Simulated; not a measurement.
Input and command of a calculation (plane waves; scalar-relativistic PAW potentials unless the input names others):

```yaml
crystal:
  lattice:
    - [-2.8592729018, 2.8592729018, 2.8592729018]
    - [2.8592729018, -2.8592729018, 2.8592729018]
    - [2.8592729018, 2.8592729018, -2.8592729018]
  atoms:
    - { symbol: Ca, position: [0.0, 0.0, 0.0] }
    - { symbol: Ga, position: [0.0, 0.5, 0.5] }
    - { symbol: Ga, position: [0.5, 0.0, 0.5] }
    - { symbol: Ga, position: [0.5, 0.5, 0.0] }
    - { symbol: O, position: [0.5, 0.5, 0.5] }
    - { symbol: O, position: [0.5, 0.0, 0.0] }
    - { symbol: O, position: [0.0, 0.0, 0.5] }
    - { symbol: O, position: [0.0, 0.5, 0.0] }
basis:
  ecutwfc: 420
  xc_grid: 2
kpoints:
  mp_grid: { grid: [10, 10, 10] }
hamiltonian:
  xc: pbe
scf:
  occupations: { method: gaussian, width: 0.1 }
output:
  forces: true
  eigenvalues: true
  stress: true
```

```bash
dft run input.yaml --threads 1 --pin off --max-ram 2560MiB --backend cpu --events-out ev --progress --plain --runs-dir out
```

Abridged log:
```
Basis set: ecut = 420 eV, 1865 PW (Γ), exchange–correlation on 72×72×72 points (8 copies of the dense FFT grid, shifted against one another)
Bands: 45, of which v1, the nominal top of the filled ones, is band 37 counted from 1 (36 counted from 0)
Symmetry: 48 space group operations
k-points: 47 of 1000
SCF iter   1: F=—  HF=-15433.300978 eV  |F-HF|=—  |Δ(HF+E_count)|=         —  Δρ=7.22e-3  dr2=3.23e-2  ethr=1.77e-3  ⟨swp⟩=7.0  Hψ=8356  notcnv=0  defer=26
SCF iter   2: F=—  HF=-15433.295460 eV  |F-HF|=—  |Δ(HF+E_count)|=   5.52e-3  Δρ=3.94e-3  dr2=9.33e-3  ethr=4.43e-5  ⟨swp⟩=1.1  Hψ=2496  notcnv=0  defer=35
SCF iter   3: F=—  HF=-15433.293421 eV  |F-HF|=—  |Δ(HF+E_count)|=   2.04e-3  Δρ=6.34e-4  dr2=5.15e-4  ethr=1.28e-5  ⟨swp⟩=2.6  Hψ=3286  notcnv=0  defer=35
SCF iter   4: F=—  HF=-15433.293199 eV  |F-HF|=—  |Δ(HF+E_count)|=   2.22e-4  Δρ=3.49e-4  dr2=8.17e-5  ethr=7.06e-7  ⟨swp⟩=2.0  Hψ=3205  notcnv=0  defer=35
SCF iter   5: F=—  HF=-15433.293157 eV  |F-HF|=—  |Δ(HF+E_count)|=   4.16e-5  Δρ=1.04e-4  dr2=1.14e-5  ethr=1.12e-7  ⟨swp⟩=2.0  Hψ=2716  notcnv=0  defer=35
SCF iter   6: F=—  HF=-15433.293156 eV  |F-HF|=—  |Δ(HF+E_count)|=   1.00e-6  Δρ=1.63e-5  dr2=2.50e-7  ethr=1.57e-8  ⟨swp⟩=2.0  Hψ=3293  notcnv=0  defer=35
SCF iter   7: F=-15433.293156 eV  HF=-15433.293156 eV  |F-HF|=5.59e-9  |Δ(HF+E_count)|=   1.29e-7  Δρ=5.77e-6  dr2=2.68e-8  ethr=1.37e-10  ⟨swp⟩=8.3  Hψ=8630  notcnv=0
SCF 1 converged in 7 iterations: F = -15433.293156 eV  dr2 = 2.68e-8
SCF converged after 7 iterations
Free energy (F): -15433.293156 eV
Harris-Foulkes:  -15433.293156 eV  (|F-HF|=5.59e-9)
Internal energy: -15433.276414 eV  (E = F + TS)
E sigma→0 (E₀):  -15433.284785 eV
Entropy (-TS):   -0.016743 eV (-2.093 meV/atom)
Fermi energy:    10.753219 eV
--- Forces (eV/Å), atoms counted from 1 ---
  atom   1  Ca     0.00000000     0.00000000     0.00000000
  atom   2  Ga     0.00000000     0.00000000     0.00000000
  atom   3  Ga     0.00000000     0.00000000     0.00000000
  atom   4  Ga     0.00000000     0.00000000     0.00000000
  atom   5  O      0.00000000     0.00000000     0.00000000
  atom   6  O      0.00000000     0.00000000     0.00000000
  atom   7  O      0.00000000     0.00000000     0.00000000
  atom   8  O      0.00000000     0.00000000     0.00000000
--- Stress (GPa, compression-positive) ---
       -0.026469       0.000000       0.000000
        0.000000      -0.026469       0.000000
        0.000000       0.000000      -0.026469
  P = ⅓ Tr σ = -0.0265 GPa (-0.265 kbar)
```

Apart from outputs, empty bands and the relaxation, which only the reference makes, the input differs from a reference run on usual settings in basis.xc_grid: not typed → 2. The reference, at the same geometry, ended its own course with pressure -0.03 GPa, largest force 0.000 eV/Å, no gap on the mesh. This run converged in 7 SCF iterations with an energy at zero smearing within 0.01 meV/atom of the reference's, pressure -0.03 GPa, largest force 0.000 eV/Å, no gap on the mesh.

The run took 12 s on 1 thread of Arm Neoverse V1, on a shared host, peak memory 0.43 GiB.